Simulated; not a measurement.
# Ca₃TiN₃: competing structures

Computed with an electronic-structure code, DFT PBE, scalar-relativistic, plane waves, PAW. Settings: cutoff 420 eV, Γ-centred meshes spaced at most about 0.3 Å⁻¹, and about 0.25 Å⁻¹ or finer for metals (2π included), Gaussian smearing. Spin is collinear in cells that carry moments; the others ran without spin or lost their moments.

Energies over the elements count from the elements' standard structures at the same level (N₂ as a molecule), with no fitted energy shifts.

Temperature and zero-point effects are left out. Larger cells and other orderings weren't all tried, so the list isn't exhaustive. The magnetic state reached may not be the lowest.

Invented guesses were relaxed alike, and ends that match in structure, energy and magnetic state were merged. ΔE counts from the first row. Coordination counts N atoms around Ca and Ti (those within 1.25 times the shortest such distance or 1.15 times the sum of covalent radii; a plus sign parts nearer from farther groups; a slash parts the counts of unlike sites). The ends were matched against large subsets of the Crystallography Open Database and the Materials Project, so a missing match doesn't prove that a structure is unreported.

| # | reached from | type and space group | atoms | Å³/atom | coordination | ΔE (meV/atom) | gap on mesh (eV) | moments | in databases |
| --- | --- | --- | --- | --- | --- | --- | --- | --- | --- |
| 1 | a cell proposed by chemical analogy | Cmcm (No. 63) | 14 | 16.7 | Ca 4+1/5, Ti 3 | 0 | 0.00 | none | no match |
| 2 | a cell proposed by chemical analogy | P6_3/m (No. 176) | 14 | 17.4 | Ca 4, Ti 3 | 30 | 0.00 | none | matches a Materials Project cell |
| 3 | Ca3BN3 type (P4/mmm) | P4/mmm (No. 123) | 7 | 16.5 | Ca 5/4+2, Ti 2 | 291 | 0.00 | none | no match |

The lowest: Space group Cmcm (No. 63), orthorhombic, a = 8.845 Å, b = 10.575 Å, c = 5.007 Å. Ca on a site of symmetry m2m has 3 N at 2.44–2.52 Å, 2 N at 2.67 Å, 2 Ti at 3.31 Å and 8 Ca at 3.32–3.49 Å; around Ca on a site of symmetry m lie 4 N at 2.43–2.52 Å, 1 N at 2.88 Å and 3 Ti at 3.18–3.31 Å; around Ti lie 3 N at 1.91 Å and 8 Ca at 3.18–3.31 Å; N on a site of symmetry m2m has 1 Ti at 1.91 Å and 5 Ca at 2.43–2.52 Å; N on a site of symmetry m has 1 Ti at 1.91 Å, 3 Ca at 2.49–2.52 Å and 1 Ca at 2.67 Å. Its energy over the elements is −1.03 eV/atom. Whether it is stable depends on the other phases of the system, which aren't compared here. An observed structure of this formula, if there is one, may be missing.

```
CELL_PARAMETERS angstrom
4.42262 -5.28769 0.00000
4.42262 5.28769 0.00000
0.00000 0.00000 5.00652
ATOMIC_POSITIONS crystal
Ca 0.89656 0.10344 0.75000
Ca 0.83946 0.61264 0.75000
Ca 0.38736 0.16054 0.75000
Ca 0.10344 0.89656 0.25000
Ca 0.61264 0.83946 0.25000
Ca 0.16054 0.38736 0.25000
Ti 0.30846 0.69154 0.75000
Ti 0.69154 0.30846 0.25000
N 0.12742 0.87258 0.75000
N 0.57729 0.81975 0.75000
N 0.18025 0.42271 0.75000
N 0.87258 0.12742 0.25000
N 0.42271 0.18025 0.25000
N 0.81975 0.57729 0.25000
```

The second: Space group P6_3/m (No. 176), hexagonal, a = 7.519 Å, c = 4.976 Å. Around Ca lie 4 N at 2.40–2.56 Å, 1 N at 3.08 Å and 3 Ti at 3.15–3.30 Å; Ti is surrounded by 3 N at 1.90 Å and 9 Ca at 3.15–3.30 Å; around N lie 1 Ti at 1.90 Å and 4 Ca at 2.40–2.56 Å. Counting N atoms around Ca and Ti, the first has Ca 4+1/5, Ti 3 and the second has Ca 4, Ti 3. Cells relaxed within their symmetry can be saddle points. Some candidate types were left out of the draw beforehand, so a known form may be missing.
